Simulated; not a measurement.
The elements of this relaxed trial crystal are hidden behind letters.

```
lattice vectors (Å)
   3.9549    0.0000    0.0000
   0.0000    3.9549    0.0000
   0.0000    0.0000    7.2691
fractional positions
X 0.5000 0.5000 0.2500
X 0.5000 0.5000 0.7500
Z 0.0000 0.5000 0.0000
Z 0.5000 0.0000 0.5000
```

Computed with DFT PBE, scalar-relativistic, plane waves, PAW. Settings of the last relaxation (4-atom cell): 420 eV, 8×8×4 k points, Gaussian smearing of 0.02 eV, no spin polarisation.

| Quantity | Value |
| --- | --- |
| Space group | P4_2/mmc (No. 131) |
| Conventional cell | a = 3.955 Å, c = 7.269 Å |
| Volume per atom | 28.42 Å³ |
| Density | 6.52 g/cm³ |
| Energy over the elements | −1.608 eV/atom |
| Gap on the 8×8×4 mesh of the 4-atom cell | 2.19 eV |

Energies are uncorrected and count from the elements' standard states at the same level.

Problem. X is a p-block element of period 6 and Z is a p-block element of period 2. Which elements are they?

Solution. X = Tl, Z = F, so the formula is TlF. Density times volume gives a mean mass of 6.52 × 28.42/1.6605 = 111.6 u per atom, and this set has 111.7 u. Tl has 4 F at 2.69 Å; F has 4 Tl at 2.69 Å. Other sets within the hints have nearly the same mass, so mass alone doesn't settle it; this one was computed.

These runs have no spin–orbit coupling, which can matter for Tl. Kohn–Sham gaps at this level usually fall short of measured ones. The missing spin–orbit coupling can work the other way here. Symmetry constrained the relaxation, so the result can be a saddle point. Another cell of TlF relaxed alike, in F-43m, lies 68 meV/atom lower, so this cell isn't the stable form at this level.

Wall-clock times, where recorded: PBE single point (4 atoms), 2.4 s; PBE cell relaxation (3 runs, 2 to 4 atoms), 4.8 to 32 s each. They ran on one thread of Arm Neoverse V1. Launch command: `dft run input.yaml --threads 1 --pin off --max-ram 2048MiB --backend cpu --events-out ev --progress --plain --runs-dir out`. The times give a sense of scale, and aren't a controlled comparison. The hosts were shared, and the program was a development build.
